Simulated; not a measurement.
CsI (h-MgO type), relaxed with r2SCAN: 6 runs, each a construction of maximally localised Wannier functions. Space group P6_3/mmc (No. 194), hexagonal; a = 6.635 Å, c = 7.731 Å in the conventional setting, 73.70 Å³ an atom. Around Cs lie 5 I at 3.83–3.87 Å; around I lie 5 Cs at 3.83–3.87 Å. Values at 0 K without nuclear motion; spin polarisation is off, and the phase may be a hypothetical one.

```xyz
4
Lattice="6.6353 0.0000 0.0000 -3.3176 5.7463 0.0000 0.0000 0.0000 7.7314" Properties=species:S:1:pos:R:3 pbc="T T T"
Cs    0.0000    3.8309    1.9329
Cs    3.3176    1.9154    5.7986
I     3.3176    1.9154    1.9329
I     0.0000    3.8309    5.7986
```

Windows count from the top of the filled bands; a dash means that no such window was set (without an outer window there is no disentanglement).

| functional | SCF mesh | trial orbitals | functions | mesh | window (eV) | frozen (eV) | Ω total (Å²) | Ω invariant (Å²) | largest spread (Å²) | least projectability | interpolation miss of the model's filled bands (eV, to the nearest computed level) |
| --- | --- | --- | --- | --- | --- | --- | --- | --- | --- | --- | --- |
| PBE | 6×6×4 | I s, I p | 8 | 6×6×2 | – | – | 15.50 | 13.32 | 1.94 | 0.96 | 0.022 |
| PBE | 6×6×4 | I s, I p | 8 | 3×3×2 | – | – | 14.91 | 12.68 | 1.89 | 0.96 | 0.022 |
| PBE | 6×6×4 | I s, I p | 8 | 6×6×4 | – | – | 16.04 | 13.87 | 2.07 | 0.96 | 0.001 |
| PBE | 6×6×4 | I p | 6 | 6×6×2 | – | – | 14.97 | 14.95 | 2.55 | 0.98 | 0.021 |
| r2SCAN | 6×6×4 | I s, I p | 8 | 6×6×2 | – | – | 15.23 | 12.98 | 1.91 | 0.96 | 0.018 |
| r2SCAN | 6×6×4 | I p | 6 | 6×6×2 | – | – | 14.66 | 14.64 | 2.50 | 0.98 | 0.018 |

For I s, I p with PBE the spread goes 14.91 Å² (3×3×2), 15.50 Å² (6×6×2), 16.04 Å² (6×6×4): finite differences on a coarse mesh understate it.

No spin-orbit coupling is included; it can move band edges with weight on the heavy atoms by tenths of an eV.

Time and hardware: 6 timed runs behind this (inputs of 4 atoms) needed 11 to 26 s of wall time each (median 14 s), on 4 threads of Arm Neoverse V1. Launch command: `dft run input.yaml --threads 4 --pin off --max-ram 3686MiB --backend cpu --events-out ev --progress --plain --runs-dir out`. The hosts were shared, so the times are rough. The program was a development build.
